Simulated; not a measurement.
# Trial structures of Cd2SiS4

Cd2SiS4 was placed in 8 structures, borrowed from other compounds or built from prototypes, and relaxed with PBEsol and then r2SCAN+rVV10 in a plane-wave code, symmetry kept. Energies are static, from a final single point; gaps are the least over its mesh and special points. The cells were built from prototypes, so some may not be known phases; spin polarisation is off.

```json
{"start": "Cu2HgI4 type (No. 121)", "ends in": "I-42m", "volume (Å³/atom)": "24.20", "energy, r2SCAN+rVV10 (meV/atom)": "0", "gap, r2SCAN+rVV10 (eV)": "2.65", "shaken (PBEsol)": "returns (7 atoms)"}
{"start": "K2PdCl4 type (No. 123)", "ends in": "P4/mmm", "volume (Å³/atom)": "21.26", "energy, r2SCAN+rVV10 (meV/atom)": "556", "gap, r2SCAN+rVV10 (eV)": "metal", "shaken (PBEsol)": "falls 490 meV"}
{"start": "Cu2HgI4 type (No. 111)", "ends in": "P-42m", "volume (Å³/atom)": "23.54", "energy, r2SCAN+rVV10 (meV/atom)": "29", "gap, r2SCAN+rVV10 (eV)": "2.56", "shaken (PBEsol)": "returns (7 atoms)"}
{"start": "K2MgH4 type (No. 139)", "ends in": "I4/mmm", "volume (Å³/atom)": "19.68", "energy, r2SCAN+rVV10 (meV/atom)": "621", "gap, r2SCAN+rVV10 (eV)": "metal", "shaken (PBEsol)": "falls 414 meV"}
{"start": "Li2MnBr4 type (No. 65)", "ends in": "Cmmm", "volume (Å³/atom)": "20.90", "energy, r2SCAN+rVV10 (meV/atom)": "154", "gap, r2SCAN+rVV10 (eV)": "0.81", "shaken (PBEsol)": "returns (7 atoms)"}
{"start": "Li2VF4 type (No. 139)", "ends in": "I4/mmm", "volume (Å³/atom)": "20.31", "energy, r2SCAN+rVV10 (meV/atom)": "396", "gap, r2SCAN+rVV10 (eV)": "metal", "shaken (PBEsol)": "falls 357 meV"}
{"start": "Al2ZnS4 type (No. 82)", "ends in": "I-4", "volume (Å³/atom)": "22.65", "energy, r2SCAN+rVV10 (meV/atom)": "12", "gap, r2SCAN+rVV10 (eV)": "2.51", "shaken (PBEsol)": "returns (7 atoms)"}
{"start": "Cu2WS4 type (No. 111)", "ends in": "P-42m", "volume (Å³/atom)": "26.58", "energy, r2SCAN+rVV10 (meV/atom)": "126", "gap, r2SCAN+rVV10 (eV)": "2.21", "shaken (PBEsol)": "returns (7 atoms)"}
```
Energies count from the lowest cell; the last column tells what a randomly displaced small cell does when relaxed without symmetry, which tests only the distortions that fit it.

Of the symmetric cells the lowest is the one started from Cu2HgI4 type (No. 121), which ends in I-42m (No. 121), 12 meV an atom below the next (Al2ZnS4 type (No. 82)). With PBEsol some shaken cells land within 15 meV an atom of the lowest symmetric one. Other structures, not tried here, could lie lower.

The cells shaken are PBEsol's, whose volumes can differ from those tabled by ten per cent. The falls are PBEsol's, in meV an atom on the shaken cell's own mesh; a cell that falls isn't a minimum, and its place in the table may change once it distorts.

The cells in order of energy (the first three):
- Cu2HgI4 type (No. 121): I-42m, 24.20 Å³ an atom. Cd has 4 S at 2.53 Å; Si has 4 S at 2.13 Å; S has 1 Si at 2.13 Å and 2 Cd at 2.53 Å.
- Al2ZnS4 type (No. 82): I-4, 22.65 Å³ an atom. Around Cd lie 4 S at 2.55 Å; around Cd lie 4 S at 2.53 Å; around Si lie 4 S at 2.14 Å; around S lie 1 Si at 2.14 Å and 2 Cd at 2.53–2.55 Å.
- Cu2HgI4 type (No. 111): P-42m, 23.54 Å³ an atom. Around Cd lie 4 S at 2.53 Å; around Si lie 4 S at 2.14 Å; around S lie 1 Si at 2.14 Å and 2 Cd at 2.53 Å.

The lowest symmetric cell:
```
CELL_PARAMETERS angstrom
-2.96227 2.96227 4.82675
2.96227 -2.96227 4.82675
2.96227 2.96227 -4.82675
ATOMIC_POSITIONS crystal
Cd 0.25000 0.75000 0.50000
Cd 0.75000 0.25000 0.50000
Si 0.50000 0.50000 0.00000
S 0.61897 0.61897 0.44718
S 0.82821 0.38103 0.00000
S 0.17179 0.17179 0.55282
S 0.38103 0.82821 0.00000
```

Spin-orbit coupling is left out.

Wall time of the runs with 7 atoms in the input: r2SCAN+rVV10 single point (8 runs), 12 to 48 s each; PBEsol relaxation (16 runs), 17 s to 11 min each; r2SCAN+rVV10 relaxation (8 runs), 38 s to 1.9 min each. They ran on 4 threads of various Arm Neoverse processors. Launch command: `dft run input.yaml --threads 4 --pin off --max-ram 4608MiB --backend cpu --events-out ev --progress --plain --runs-dir out`. Each time covers all that its run computed. The hosts were shared, and the program was a development build.
